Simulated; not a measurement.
## Nb2O5 under strain: Quadrupolar parameters

The cell is an entry of the Crystallography Open Database (COD), relaxed with PBE at fixed cell and then changed (z stretched by 1 %, ions relaxed).

```
Nb O
1.0
     6.36500   -2.44000    0.00000
     6.36500    2.44000    0.00000
    -1.44372    0.00000    5.42298
Nb O
4 10
Direct
  0.38254 0.89745 0.74857
  0.10255 0.61746 0.75143
  0.61746 0.10255 0.25143
  0.89745 0.38254 0.24857
  0.44645 0.33714 0.52941
  0.66286 0.55355 0.97059
  0.55355 0.66286 0.47059
  0.33714 0.44645 0.02941
  0.72375 0.86468 0.87214
  0.13532 0.27625 0.62786
  0.27625 0.13532 0.12786
  0.86468 0.72375 0.37214
  0.09930 0.90070 0.75000
  0.90070 0.09930 0.25000
```

Atom numbers follow the list; atoms alike are taken as one site, whose name carries the number of the first.

Computed with an electronic-structure code: DFT, PBE, plane waves and PAW, scalar-relativistic, 420 eV cutoff, Γ-centred 5×5×5 k-points, Fermi–Dirac smearing 0.02 eV.

V_zz is the principal component of the electric field gradient with the largest magnitude, η = (V_xx − V_yy)/V_zz and C_Q = eQV_zz/h. Directions are in the Cartesian axes of the cell vectors above, for the atom listed; none is given where the gradient is under 0.02 or η is above 0.95.

(1) Give the quadrupolar parameters of the distinct sites.

Answers

(1) 

| site | first atom | first shell | V_zz (10²¹ V/m²) | η | direction of V_zz (x, y, z) |
| --- | --- | --- | --- | --- | --- |
| Nb | 1 | 6 O at 1.80–2.24 Å | 5.79 | 0.65 | 0.47 -0.39 0.79 |
| O5 | 5 | 2 Nb at 1.80–2.07 Å, angle 153° | 1.28 | 0.66 | -0.52 0.80 0.28 |
| O9 | 9 | 3 Nb at 1.95–2.24 Å | -3.41 | 0.31 | 0.39 0.70 -0.60 |
| O13 | 13 | 2 Nb at 1.92 Å, angle 137° | -2.18 | 0.85 | -0.42 0.00 0.91 |

Without spin–orbit coupling (the program notes it for Nb) the gradients can shift by some per cent, and by up to a factor of two, as the program warns.

Cost: the run behind this (14 atoms in its input) needed 23 s of wall time on 4 threads of Intel Xeon Platinum 8488C (Sapphire Rapids), with a peak memory of 0.88 GiB. Command: `dft run input.yaml --threads 4 --pin off --max-ram 8192MiB --backend cpu --events-out ev --progress --plain --runs-dir out`. The host was shared, and the program was a development build.
